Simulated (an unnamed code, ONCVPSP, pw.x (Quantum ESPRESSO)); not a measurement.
Equation-of-state test of one ONCV potential (Ga (Z = 31))

ONCVPSP 4.0.1.1 (patched build) input, shortened (lines: element, Z, core and valence counts, functional; n l f; lmax; l rc ep ncon nbas qcut; lloc lpopt rc5 dvloc0; l nproj debl; icmod fcfact rcfact), LDA (Perdew-Wang 92), scalar-relativistic:

```
  Ga 31.00    6    2  -001012      upf
    1    0    2.00
    2    0    2.00
    2    1    6.00
    3    0    2.00
    3    1    6.00
    3    2   10.00
    4    0    2.00
    4    1    1.00
    2
    0    2.05    0.00    3    6    3.30
    1    2.60    0.00    3    8    3.80
    2    2.75    0.09    4    8    4.10
    4    3    1.50    2.00
    0    1    1.80
    1    2    2.00
    2    1    2.90
    0    0.00    0.00
```

Crystal test: bcc Ga in pw.x 7.5, no spin, 14³ k-points, Fermi–Dirac smearing 0.01 Ry, cutoffs 50/200 Ry. The lattice is a test structure that the element need not adopt, and mesh and smearing are coarse.

pw.x input:

```
&control
  calculation='scf', prefix='x', pseudo_dir='./', outdir='./tmp', tstress=.true., disk_io='none'
/
&system
  ibrav=0, nat=1, ntyp=1, ecutwfc=50, ecutrho=200, nbnd=8,
  occupations='smearing', smearing='fd', degauss=0.01
/
&electrons
  conv_thr=1e-09, mixing_beta=0.4, electron_maxstep=70
/
ATOMIC_SPECIES
Ga 1.0 Ga.UPF
CELL_PARAMETERS angstrom
  -1.63584463 1.63584463 1.63584463
  1.63584463 -1.63584463 1.63584463
  1.63584463 1.63584463 -1.63584463
ATOMIC_POSITIONS crystal
Ga 0.0000 0.0000 0.0000
K_POINTS automatic
14 14 14 0 0 0
```

```bash
pw.x < Ga.scf.in > Ga.scf.out
```

Q: How does the run end?

A: It converges; the pressure is -5.09 GPa against -0.61 GPa from all-electron LAPW. This is a poor potential for the solid. The log shows:

```
     using ibrav=0 with symmetry is DISCOURAGED, use correct ibrav instead
     lattice parameter (alat)  =       5.3543  a.u.
     unit-cell volume          =     118.1633 (a.u.)^3
     number of electrons       =         3.00
     number of Kohn-Sham states=            8
     kinetic-energy cutoff     =      50.0000  Ry
     charge density cutoff     =     200.0000  Ry
     scf convergence threshold =      1.0E-09
     Exchange-correlation= SLA  PW   NOGX NOGC
     number of k points=   104  Fermi-Dirac smearing, width (Ry)=  0.0100
     iteration #  1     ecut=    50.00 Ry     beta= 0.40
     total energy              =      -4.52931391 Ry
     estimated scf accuracy    <       0.00265744 Ry
     iteration #  2     ecut=    50.00 Ry     beta= 0.40
     total energy              =      -4.52910968 Ry
     estimated scf accuracy    <       0.00085097 Ry
     iteration #  3     ecut=    50.00 Ry     beta= 0.40
     total energy              =      -4.52912915 Ry
     estimated scf accuracy    <       0.00000085 Ry
     iteration #  4     ecut=    50.00 Ry     beta= 0.40
     total energy              =      -4.52912924 Ry
     estimated scf accuracy    <       0.00000007 Ry
     iteration #  5     ecut=    50.00 Ry     beta= 0.40
     total energy              =      -4.52912924 Ry
     estimated scf accuracy    <          6.8E-09 Ry
     iteration #  6     ecut=    50.00 Ry     beta= 0.40
     the Fermi energy is     6.0353 ev
!    total energy              =      -4.52912924 Ry
     estimated scf accuracy    <          4.5E-12 Ry
     smearing contrib. (-TS)   =      -0.00171339 Ry
     The total energy is F=E-TS. E is the sum of the following terms:
     one-electron contribution =       2.33621318 Ry
     hartree contribution      =       0.01448777 Ry
     xc contribution           =      -1.58048813 Ry
     ewald contribution        =      -5.29762867 Ry
     convergence has been achieved in   6 iterations
          total   stress  (Ry/bohr**3)                   (kbar)     P=      -50.87
     Message from routine punch:
     Nothing written, as per user request (disk_io='none')
```

Timing: one of the runs behind this, made with ONCVPSP, took 4.1 s of wall time on one thread of Arm Neoverse N1. Command: `oncvpsp.x < Ga.dat > Ga.out`. The host was shared with other jobs, which can slow a run.
